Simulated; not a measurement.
An input:

```yaml
crystal:
  lattice:
    - [-2.7814895756, 2.7814895756, 1.5186933083]
    - [2.7814895756, -2.7814895756, 1.5186933083]
    - [2.7814895756, 2.7814895756, -1.5186933083]
  atoms:
    - { symbol: Hf, position: [0.0, 0.0, 0.0] }
    - { symbol: Hf, position: [0.75, 0.25, 0.5] }
hamiltonian:
  xc: revpbe
  pseudopotentials:
    kind: paw
    paw:
      Hf: "pseudopotentials/Hf.paw"
basis:
  ecutwfc: 420
  fft_grid_basis: typed
kpoints:
  mp_grid: { grid: [12, 12, 8], shift: [0, 0, 0] }
magnetization:
  spin_polarized: false
scf:
  occupations: { method: fermi_dirac, width: 0.1 }
relax:
  max_steps: 60
  f_tol: 0.01
  cell: {}
```

and its output:

```
Warning: crystal.symmetry: narrowed to the stabiliser of the k-point mesh — unitary ops 16 → 4; excluded 12 operations that carry a point of the 12×12×8 mesh (shift [0, 0, 0]) off the mesh (the run samples exactly the mesh kpoints.mp_grid names, as under crystal.symmetry.detect: false, and its converged state has the mesh's symmetry, not the crystal's; ε∞, the Born charges and the force constants of a linear response (`dielectric:` by the response, `phonons.method: dfpt`) are averaged over those of the crystal's operations that the state keeps within a tolerance, where `mesh_tensors`, `unaveraged_element` or `gamma_mean_max_change_ev_ang2` stands beside them; a row that `dielectric.field_direction` solves alone is averaged likewise, with nothing beside; a Γ-centred mesh of equal divisions is mapped onto itself by every operation and keeps the whole group, as does a half-shifted one under kpoints.further_shifts: images)
Engine: dft, x86_64-unknown-linux-gnu
Pseudopotentials: kind: paw
Pseudopotential: Hf, paw, valence charge 26, recommended cutoff 420 eV (normal) 
Functional definition: revPBE
  parameter kappa = 1.245
  parameter beta = 0.06672455060314922
  exchange = pbe_x(kappa = kappa, mu = beta*pi^2/3)
  correlation = pbe_c(beta = beta)
Crystal: 2 atoms, lattice volume = 46.999 Å³
Basis set: ecut = 420 eV, 893 PW (Γ), exchange–correlation on 60×60×60 points (8 copies of the dense FFT grid, shifted against one another)
Bands: 32, of which v1, the nominal top of the filled ones, is band 26 counted from 1 (25 counted from 0)
Symmetry: 4 space group operations
k-points: 320 of 1152
Non-local potential: Hf, projectors of the file, l = 0: 3, l = 1: 2, l = 2: 2, l = 3: 3
PAW form: soft (Blöchl's): semilocal exchange-correlation on the pseudo side does not see the compensation charge
PAW frozen core: Hf, regenerated for the run's functional, and the local potential with it (the file was generated under x = pbe(κ = 0.804, μ = 0.2195149727645171), c = pbe(β = 0.06672455060314922))
PAW one-centre angular grid: Hf, 590 points (default); XC on 64 Gauss nodes
Initial density: superposition of atomic densities (neutral atoms: chi_scale 0, normalization atom), corrected by the library's trained network
Initial wavefunctions: pseudopotential atomic-orbital guess
Functional: x = revpbe(κ = 1.245, μ = 0.2195149727645171), c = pbe(β = 0.06672455060314922)
SCF iter   1: F=—  HF=-31459.109463 eV  |F-HF|=—  |Δ(HF+E_count)|=         —  Δρ=4.18e-3  dr2=6.47e-3  ethr=1.77e-3  ⟨swp⟩=4.8  Hψ=33853  notcnv=0  defer=4
SCF iter   2: F=—  HF=-31459.109801 eV  |F-HF|=—  |Δ(HF+E_count)|=   3.38e-4  Δρ=2.64e-3  dr2=2.70e-3  ethr=1.25e-5  ⟨swp⟩=2.0  Hψ=13991  notcnv=0  defer=7
SCF iter   3: F=—  HF=-31459.110051 eV  |F-HF|=—  |Δ(HF+E_count)|=   2.50e-4  Δρ=5.09e-4  dr2=8.76e-5  ethr=5.20e-6  ⟨swp⟩=2.6  Hψ=17405  notcnv=0  defer=7
SCF iter   4: F=—  HF=-31459.109922 eV  |F-HF|=—  |Δ(HF+E_count)|=   1.29e-4  Δρ=3.26e-4  dr2=3.58e-5  ethr=1.69e-7  ⟨swp⟩=2.1  Hψ=18907  notcnv=0  defer=7
SCF iter   5: F=—  HF=-31459.109900 eV  |F-HF|=—  |Δ(HF+E_count)|=   2.20e-5  Δρ=7.20e-5  dr2=1.49e-6  ethr=6.88e-8  ⟨swp⟩=2.0  Hψ=11483  notcnv=0  defer=7
SCF iter   6: F=—  HF=-31459.109900 eV  |F-HF|=—  |Δ(HF+E_count)|=   6.21e-7  Δρ=1.97e-5  dr2=1.04e-7  ethr=2.86e-9  ⟨swp⟩=2.1  Hψ=18680  notcnv=0  defer=7
SCF iter   7: F=-31459.109900 eV  HF=-31459.109900 eV  |F-HF|=4.08e-9  |Δ(HF+E_count)|=   3.42e-8  Δρ=6.14e-6  dr2=1.30e-8  ethr=1.92e-10  ⟨swp⟩=5.3  Hψ=43714  notcnv=0
SCF 1 converged in 7 iterations: F = -31459.109900 eV  dr2 = 1.30e-8
...
iter 1 solved again at ethr=7.56e-9 eV; its pass at ethr=3.10e-3 eV (dr2=3.93e-6 eV) is discarded
SCF iter   1: F=—  HF=-31460.035640 eV  |F-HF|=—  |Δ(HF+E_count)|=         —  Δρ=4.60e-5  dr2=1.56e-7  ethr=7.56e-9  ⟨swp⟩=3.4  Hψ=65233  notcnv=0
SCF iter   2: F=—  HF=-31460.035600 eV  |F-HF|=—  |Δ(HF+E_count)|=   4.01e-5  Δρ=2.65e-5  dr2=9.54e-8  ethr=3.00e-10  ⟨swp⟩=3.2  Hψ=22282  notcnv=0
SCF iter   3: F=—  HF=-31460.035600 eV  |F-HF|=—  |Δ(HF+E_count)|=   3.76e-8  Δρ=1.63e-5  dr2=2.93e-8  ethr=1.83e-10  ⟨swp⟩=2.0  Hψ=16335  notcnv=0
SCF iter   4: F=—  HF=-31460.035600 eV  |F-HF|=—  |Δ(HF+E_count)|=   4.80e-8  Δρ=2.54e-6  dr2=1.67e-9  ethr=5.64e-11  ⟨swp⟩=2.0  Hψ=18030  notcnv=0
SCF iter   5: F=—  HF=-31460.035600 eV  |F-HF|=—  |Δ(HF+E_count)|=   1.30e-9  Δρ=6.52e-7  dr2=2.82e-10  ethr=3.21e-12  ⟨swp⟩=2.0  Hψ=18577  notcnv=0
SCF iter   6: F=—  HF=-31460.035600 eV  |F-HF|=—  |Δ(HF+E_count)|=  6.18e-11  Δρ=1.48e-7  dr2=2.07e-11  ethr=1.00e-12  ⟨swp⟩=2.0  Hψ=14728  notcnv=0
SCF iter   7: F=-31460.035600 eV  HF=-31460.035600 eV  |F-HF|=7.28e-12  |Δ(HF+E_count)|=  3.64e-12  Δρ=4.74e-8  dr2=1.15e-12  ethr=1.00e-12  ⟨swp⟩=5.9  Hψ=49946  notcnv=0
SCF 20 converged in 7 iterations: F = -31460.035600 eV  dr2 = 1.15e-12
relax step  20: F+E_penalty+E_count = -31460.03560027 eV  Δ(F+E_penalty+E_count) = -3.058e-4 eV  max|allowed force component| = 2.021e-3 eV/Å  Δτ_max = 0.0000 Å  P = -0.008 GPa  Ω = 48.614 Å³  stress off target by 4.94e-2 GPa  SCF on the basis re-selected at this cell (its energy is not comparable with the rows above)  (7 SCF iters)
basis re-selected at this cell: Δ(F+E_penalty+E_count) = -3.058e-4 eV, ΔP = -0.003 GPa vs the last step (what re-selecting the basis moved, of the pressure what is left beyond the Pulay correction that the steps carried, after the strain that the cell walked since its last selection, with what the two solves' SCF thresholds leave and, on support functions, any second-order correction that the steps lacked; it is no measure of the basis error at this ecutwfc). This SCF's stress stands 4.94e-2 GPa from its target on what of the cell is left free (relax.cell.stress_tol is 5.00e-2 GPa) and its largest allowed force component is 2.02e-3 eV/Å (relax.f_tol is 1.00e-2 eV/Å): within both
SCF converged after 7 iterations
Free energy (F): -31460.035600 eV
Harris-Foulkes:  -31460.035600 eV  (|F-HF|=7.28e-12)
Internal energy: -31459.988070 eV  (E = F + TS)
E sigma→0 (E₀):  -31460.011835 eV
Entropy (-TS):   -0.047530 eV (-23.765 meV/atom)
Fermi energy:    18.057410 eV
--- Per-component energies (eV) ---
  E_band       = -22.211352
  E_kinetic    = 847.576446
  E_local      = -10987.574674  (includes V_loc(G=0)·N_el)
  E_nonlocal   = -2491.083976
  E_hartree    = 5147.360563
  E_xc         = -600.315524
  E_vxc        = -531.441019  (∫ρ·V_xc dr)
  E_paw        = -13872.695259  (= ΣΔE_a)
  E_vpaw       = 2845.590785  (= ΣTr[D̂ρ^β])
  E_aug_tail   = -0.000002  (compensation charges beyond the density's cutoff)
  E_ewald      = -9502.991308
  E_core_change = -0.264337  (= ΣΔE_core)
  E_smearing   = -0.047530  (= −TS)
  E_closure    = -0.000000  (closes the sum)
  Σ components = -31460.035600   (vs F -31460.035600, Δ=0.00e0)
--- Forces (eV/Å), atoms counted from 1 ---
  atom   1  Hf    -0.00202110     0.00202110     0.00000000
  atom   2  Hf     0.00202110    -0.00202110     0.00000000
  max |Σ_I F_I| component: 0.00e0 eV/Å
--- Stress (GPa, compression-positive) ---
       -0.014158       0.035203       0.012435
        0.035203      -0.014158       0.012435
        0.012435       0.012435       0.002998
  P = ⅓ Tr σ = -0.0084 GPa (-0.084 kbar)
--- Relaxed structure (18 steps of the walk, 18 accepted, 2 SCFs on fresh bases) ---
  F+E_penalty+E_count = -31460.03560027 eV   max|allowed force component| = 2.021e-3 eV/Å   (the final SCF, on the basis selected at the relaxed cell)
  cell:  # Å, volume = 48.6136 Å³
    - [-3.377058761750874, 3.8354759719005145, 1.5005692882921924]
    - [3.8354759719005145, -3.377058761750874, 1.5005692882921924]
    - [2.144903704733019, 2.144903704733019, -0.6609773283235493]
  atoms:
    - { symbol: Hf, position: [0.020158299180654683, -0.020158299180654683, 0.0] }
    - { symbol: Hf, position: [0.7298417008193454, 0.2701582991806546, 0.5000000000000001] }
```

Time and hardware: the revPBE relaxation behind this (2 atoms in its input) took 2 min of wall time on 2 threads (processor not recorded). The program was a development build.
